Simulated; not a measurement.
# Si$_{2}$P (P-3m1) at 3 levels of theory

One geometry, relaxed with PBE; plane waves with PAW potentials, scalar-relativistic. No spin polarisation. Gaps are the least over mesh and band path; pressure is positive in compression, and isn't given for hybrids.

```cif
data_structure
_symmetry_space_group_name_H-M 'P 1'
_symmetry_Int_Tables_number 1
_cell_length_a 3.6406
_cell_length_b 3.6406
_cell_length_c 11.7126
_cell_angle_alpha 90.000
_cell_angle_beta 90.000
_cell_angle_gamma 120.000
_cell_volume 134.44
loop_
_atom_site_label
_atom_site_type_symbol
_atom_site_fract_x
_atom_site_fract_y
_atom_site_fract_z
_atom_site_occupancy
Si1 Si 0.33333 0.66667 0.24033 1
Si2 Si 0.66667 0.33333 0.75967 1
Si3 Si 0.33333 0.66667 0.03829 1
Si4 Si 0.66667 0.33333 0.96171 1
P1 P 0.66667 0.33333 0.32400 1
P2 P 0.33333 0.66667 0.67600 1
```

```json
{"level": "PBE", "cutoff (eV)": "420", "k mesh": "12×12×4", "gap (eV)": "0.67", "pressure (GPa)": "0.0"}
{"level": "r2SCAN", "cutoff (eV)": "500", "k mesh": "12×12×4", "gap (eV)": "0.92", "pressure (GPa)": "-1.4"}
{"level": "HSE06", "cutoff (eV)": "420", "k mesh": "6×6×2", "gap (eV)": "1.38", "pressure (GPa)": "-"}
```

The cell holds layers, chains or molecules and no dispersion correction was added, so their binding is poorly described.

The structure comes from a proposed guess; another structure or a mixture of phases may lie lower.

Wall times with 6 atoms in the input, where recorded: PBE cell relaxation (2 runs), 18 to 65 s each; PBE single point, 98 s; r2SCAN single point, 2.4 min; HSE06 single point, 11 min. They ran on one thread of Intel Xeon Platinum 8488C (Sapphire Rapids). Each time covers all that its run computed. The hosts were shared, so the times are rough. The program was a development build.
